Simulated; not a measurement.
**CrO₂: relaxation**

Input:

```yaml
crystal:
  lattice:
    - [4.34365407, 0.0, 0.0]
    - [0.0, 4.34365407, 0.0]
    - [0.0, 0.0, 2.85530828]
  atoms:
    - { symbol: Cr, position: [0.0, 0.0, 0.0], spin: 3.0 }
    - { symbol: Cr, position: [0.5, 0.5, 0.5], spin: 3.0 }
    - { symbol: O, position: [0.304, 0.304, 0.0] }
    - { symbol: O, position: [0.696, 0.696, 0.0] }
    - { symbol: O, position: [0.804, 0.196, 0.5] }
    - { symbol: O, position: [0.196, 0.804, 0.5] }
kpoints:
  mp_grid: { grid: [5, 5, 8], shift: [0, 0, 0] }
magnetization:
  spin_polarized: true
scf:
  occupations: { method: fermi_dirac, width: 0.0398 }
  lower_state_search: "off"
hamiltonian:
  pseudopotentials: { kind: paw }
  xc: pbe
  hubbard:
    sites: [{ species: Cr, l: d, u_eff: 6.91 }]
    projectors: all-electron-ortho-atomic
basis:
  ecutwfc: 420
  fft_grid_basis: typed
relax:
  max_steps: 40
  cell: { p_target: 0.0 }
  f_tol: 0.03
output:
  forces: true
  stress: true
  eigenvalues: true
  bader: true
  populations: true
  elf: true
  write_potential: true
  volumetric_format: npy
  dos:
    e_range: [-12, 8]
    de: 0.05
    projected: { site_lists: { Cr: [Cr], O: [O] } }
  write_density: true
checkpoint:
  read: saved_state
```

Launch command:

```bash
dft run input.yaml --threads 2 --pin off --max-ram 4096MiB --backend cpu --events-out ev --progress --plain --runs-dir out
```

Origin of the cell: a known structure type with other elements, at an estimated volume, so it need not be a known compound.

The saved state is a converged single point of the same cell, with its larger moments on Cr1 up, Cr2 up, O3 down, O4 down, O5 down, O6 down.

Steps («new basis» is an SCF on plane waves selected anew at the same cell):

```csv
step,ΔF (meV/atom),max force component (eV/Å),P (GPa),volume (Å³),SCF iterations,step was
1,0.0,0.379,37.08,53.87,12,accepted
2,-104.8,0.184,16.26,57.85,8,accepted
3,-135.7,0.056,2.76,61.37,8,accepted
4,-136.3,0.017,-0.14,62.23,7,accepted
5,-136.3,0.004,0.00,62.19,5,accepted
6,-136.3,0.000,0.00,62.19,5,accepted
7,-154.6,0.000,2.75,62.19,10,new basis
8,-155.2,0.019,0.72,62.96,7,accepted
9,-155.1,0.004,0.03,63.26,5,accepted
10,-155.1,0.000,0.00,63.27,5,accepted
11,-156.1,0.000,0.03,63.27,8,new basis
```

Step 1, with forces in eV/Å:

```xyz
6
Lattice="4.344 0.000 0.000 0.000 4.344 0.000 0.000 0.000 2.855" Properties=species:S:1:pos:R:3:forces:R:3 pbc="T T T" step=1
Cr    0.000    0.000    0.000    0.000    0.000    0.000
Cr    2.172    2.172    1.428    0.000    0.000    0.000
O     1.320    1.320    0.000   -0.379   -0.379    0.000
O     3.023    3.023    0.000    0.379    0.379    0.000
O     3.492    0.851    1.428   -0.379    0.379    0.000
O     0.851    3.492    1.428    0.379   -0.379    0.000
```

Step 2, with forces in eV/Å:

```xyz
6
Lattice="4.443 0.000 0.000 0.000 4.443 0.000 0.000 0.000 2.930" Properties=species:S:1:pos:R:3:forces:R:3 pbc="T T T" step=2
Cr    0.000    0.000    0.000    0.000    0.000    0.000
Cr    2.222    2.222    1.465    0.000    0.000    0.000
O     1.351    1.351    0.000   -0.184   -0.184    0.000
O     3.092    3.092    0.000    0.184    0.184    0.000
O     3.573    0.870    1.465   -0.184    0.184    0.000
O     0.870    3.573    1.465    0.184   -0.184    0.000
```

Step 3, with forces in eV/Å:

```xyz
6
Lattice="4.526 0.000 0.000 0.000 4.526 0.000 0.000 0.000 2.995" Properties=species:S:1:pos:R:3:forces:R:3 pbc="T T T" step=3
Cr    0.000    0.000    0.000    0.000    0.000    0.000
Cr    2.263    2.263    1.498    0.000    0.000    0.000
O     1.377    1.377    0.000   -0.056   -0.056    0.000
O     3.150    3.150    0.000    0.056    0.056    0.000
O     3.640    0.886    1.498   -0.056    0.056    0.000
O     0.886    3.640    1.498    0.056   -0.056    0.000
```

Step 4, with forces in eV/Å:

```xyz
6
Lattice="4.544 0.000 0.000 0.000 4.544 0.000 0.000 0.000 3.013" Properties=species:S:1:pos:R:3:forces:R:3 pbc="T T T" step=4
Cr    0.000    0.000    0.000    0.000    0.000    0.000
Cr    2.272    2.272    1.507    0.000    0.000    0.000
O     1.380    1.380    0.000    0.017    0.017    0.000
O     3.164    3.164    0.000   -0.017   -0.017    0.000
O     3.652    0.892    1.507    0.017   -0.017    0.000
O     0.892    3.652    1.507   -0.017    0.017    0.000
```

Step 7, with forces in eV/Å:

```xyz
6
Lattice="4.544 0.000 0.000 0.000 4.544 0.000 0.000 0.000 3.012" Properties=species:S:1:pos:R:3:forces:R:3 pbc="T T T" step=7
Cr    0.000    0.000    0.000    0.000    0.000    0.000
Cr    2.272    2.272    1.506    0.000    0.000    0.000
O     1.381    1.381    0.000    0.000    0.000    0.000
O     3.163    3.163    0.000    0.000    0.000    0.000
O     3.652    0.891    1.506    0.000    0.000    0.000
O     0.891    3.652    1.506    0.000    0.000    0.000
```

Step 8, with forces in eV/Å:

```xyz
6
Lattice="4.560 0.000 0.000 0.000 4.560 0.000 0.000 0.000 3.027" Properties=species:S:1:pos:R:3:forces:R:3 pbc="T T T" step=8
Cr    0.000    0.000    0.000    0.000    0.000    0.000
Cr    2.280    2.280    1.514    0.000    0.000    0.000
O     1.386    1.386    0.000    0.019    0.019    0.000
O     3.175    3.175    0.000   -0.019   -0.019    0.000
O     3.666    0.894    1.514    0.019   -0.019    0.000
O     0.894    3.666    1.514   -0.019    0.019    0.000
```

Step 11, with forces in eV/Å:

```xyz
6
Lattice="4.570 0.000 0.000 0.000 4.570 0.000 0.000 0.000 3.030" Properties=species:S:1:pos:R:3:forces:R:3 pbc="T T T" step=11
Cr    0.000    0.000    0.000    0.000    0.000    0.000
Cr    2.285    2.285    1.515    0.000    0.000    0.000
O     1.390    1.390    0.000    0.000    0.000    0.000
O     3.180    3.180    0.000    0.000    0.000    0.000
O     3.674    0.895    1.515    0.000    0.000    0.000
O     0.895    3.674    1.515    0.000    0.000    0.000
```

```
Free energy lowered by                                  : 156.1 meV/atom
Volume change                                           : 17.44 %
Final pressure                                          : 0.03 GPa
Relaxation steps listed                                 : 11
Gap on the mesh                                         : none (metal)
Site moments at the end (small spheres, which read low) : Cr1 +2.4, Cr2 +2.4, O3 -0.5, O4 -0.5, O5 -0.5, O6 -0.5 μB
Total moment                                            : 4.00 μB
```

Caveats: the magnetic state was chosen at the start cell and may not be the lowest after relaxing; the relaxation held the start's symmetry, so the end may be a saddle point.

Time: 2.1 min on 2 threads of Arm Neoverse N1, on a shared host, peak memory 0.45 GiB, from a saved density.
